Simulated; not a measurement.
Method: DFT PBE, scalar-relativistic, plane waves, PAW. Cutoff 420 eV, Γ-centred meshes of about 0.25 Å⁻¹ or finer for metals and 0.3 Å⁻¹ for insulators (2π included), Gaussian smearing. No spin polarisation.

A search over trial structures of Cs3Tl3N2 gave this relaxed cell.

```
Cs Tl N
1.0
     4.00480    2.31217    6.41633
    -4.00480    2.31217    6.41633
     0.00000   -4.62435    6.41633
Cs Tl N
3 3 2
Direct
  0.50000 0.50000 0.00000
  0.00000 0.50000 0.50000
  0.50000 0.00000 0.50000
  0.00000 0.00000 0.50000
  0.50000 0.00000 0.00000
  0.00000 0.50000 0.00000
  0.47069 0.47069 0.47069
  0.52931 0.52931 0.52931
```

Wave vectors count in units of this cell's reciprocal vectors.

Q: Is this structure dynamically stable?

A: It is unstable on this q mesh. The phonons at Γ go imaginary, to 43i cm⁻¹ at q = (0.00, 0.00, 0.00). (Phonon run: 6×6×6 k mesh, Gaussian smearing of 0.10 eV.) A kick in a repeat of the cell lowered it by 233 meV/atom on a coarse mesh, into P1, which no converged run confirmed. Cs has 2 N at 3.51 Å, 4 Tl at 3.95 Å, 4 Cs at 4.00 Å and 2 N at 4.42 Å; Tl is surrounded by 4 Cs at 3.95 Å, 4 Tl at 4.00 Å and 4 N at 4.04 Å; N is surrounded by 1 N at 1.13 Å, 3 Cs at 3.51 Å, 6 Tl at 4.04 Å and 3 Cs at 4.42 Å.

Spin–orbit coupling, which can matter for Tl, is left out. Phonons of metals hang on the k mesh and the smearing.

Wall time of the runs, where recorded: PBE cell relaxation (8 atoms), 3.5 min on one thread; PBE phonon run, 9.6 min on 3 threads. They ran on Arm Neoverse V1. Launch command of the longer: `dft run input.yaml --threads 3 --pin off --max-ram 7680MiB --backend cpu --events-out ev --progress --plain --runs-dir out`. Each time covers all that its run computed. The hosts were shared, so the times are rough. The program was a development build.
